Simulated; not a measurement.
Level of theory: DFT PBE, scalar-relativistic, plane waves, PAW. All cells share a 420 eV cutoff and Γ-centred k meshes spaced at most about 0.3 Å⁻¹ (about 0.25 or finer for metals, 2π included). No spin polarisation.

These are static total energies at zero pressure.

Compare these two cells of NbAl2N3, each relaxed at this level.

A.

```xyz
12
Lattice="5.0341 -2.8924 0.0000 5.0341 2.8924 0.0000 0.0000 0.0000 4.6494" Properties=species:S:1:pos:R:3 pbc="T T T"
Al    6.7598   -0.9005    2.2959
Al    6.7598    0.9005    4.6206
Al    3.3083   -0.9005    2.2959
Al    3.3083    0.9005    4.6206
Nb    5.0341   -2.0402    4.3527
Nb    5.0341    2.0402    2.0280
N     6.8302   -0.9420    4.2007
N     3.2379   -0.9420    4.2007
N     5.0341    1.6360    4.3121
N     6.8302    0.9420    1.8761
N     3.2379    0.9420    1.8761
N     5.0341   -1.6360    1.9874
```

B.

```xyz
6
Lattice="-1.4461 2.1267 4.5995 1.4461 -2.1267 4.5995 1.4461 2.1267 -4.5995" Properties=species:S:1:pos:R:3 pbc="T T T"
Al    0.0000    0.0000    6.1580
Al    0.0000    0.0000    3.0409
Nb    0.0000    0.0000    0.0000
N     0.0000    2.1267    2.8932
N     1.4461    0.0000    1.7063
N     0.0000    2.1267    0.0000
```

Problem. Which would you expect to be lower, and how large is the difference?

Solution. A is lower, by 37 meV/atom. A has Al and Nb ordered on wurtzite sites, space group Cmc2_1 (No. 36), 11.3 Å³/atom and no gap on its mesh; B has Al and Nb ordered on rock salt sites, space group Immm (No. 71), 9.4 Å³/atom and no gap. Counting N atoms around Al and Nb (those within 1.25 times the shortest such distance or 1.15 times the sum of covalent radii; a plus sign parts nearer from farther groups), A has Nb 3+2, Al 4 and B has Nb 6, Al 6. The lower one is the more open, so pressure narrows the difference. Both come from invented guesses. The lowest form computed isn't among them: it has Al and Nb ordered on rock salt sites, space group P-3m1 (No. 164), 9.2 Å³/atom and lies 129 meV/atom below the best shown.

Cells relaxed within their symmetry can be saddle points. Some candidate types were left out of the draw beforehand, so a known form may be missing.
